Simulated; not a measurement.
## ZrCuAg2: reading a single point

```
CELL_PARAMETERS angstrom
4.67372 0.00000 0.00000
-2.30292 -4.04117 0.00000
0.00000 0.00000 28.07095
ATOMIC_POSITIONS crystal
Ag 0.05724 0.96378 0.11943
Ag 0.39109 0.63325 0.25696
Ag 0.72763 0.27445 0.39661
Ag 0.05161 0.92838 0.52966
Cu 0.70849 0.28833 0.08829
Cu 0.05169 0.94932 0.22249
Cu 0.40074 0.61662 0.35993
Cu 0.73751 0.27269 0.49814
Zr 0.38346 0.62324 0.05097
Zr 0.72018 0.28473 0.19009
Zr 0.05143 0.95415 0.32314
Zr 0.39917 0.60542 0.46263
Ag 0.03622 0.96688 0.01677
Ag 0.36727 0.61518 0.15218
Ag 0.73578 0.29667 0.29234
Ag 0.06571 0.94283 0.42610
```

The numbers come from plane-wave PAW DFT: PBE, no spin polarisation, 420 eV, 5×5×1 Γ-centred k points, methfessel-paxton occupations (width 0.0761 eV). Nothing was relaxed.

Question: What is the formation energy?

Answer: 0.21 eV an atom against the elements' usual phases (free molecules for gases, crystals otherwise, with no correction for O₂ or N₂), so at this geometry it isn't bound against them. Relaxing would lower it.

Question: Is there a gap?

Answer: It is a metal, with about 15 states/eV a cell as the mean within 0.25 eV of the Fermi level, mostly Zr d (68 %).

Question: Which atom feels the largest force, and which way?

Answer: The largest is on Zr9: 0.94 eV/Å, components (-0.27, -0.13, 0.89). It makes 119° with the line to a nearest neighbour, Ag13 at 2.82 Å.

Question: Describe some of the short contacts.

Answer: Ag–Cu at 2.79 Å: least valence density 0.22 e/Å³ and ELF 0.21 there. Ag–Ag at 2.79 Å: least valence density 0.26 e/Å³ and ELF 0.18 there. Zr–Ag at 2.79 Å: least valence density 0.28 e/Å³ and ELF 0.20 there. Both are smooth PAW fields, read partly inside the augmentation spheres.

Origin: a slab in vacuum, so it need not be a known compound. Caveats: the exchange-correlation potential is rough where the density is thin; the k mesh is coarse if the cell is a metal; stress is the mean over slab and vacuum.

Time and hardware: the run behind this (16 atoms in its input) took 3 min (wall time) on 2 threads (processor not recorded). The program was a development build.
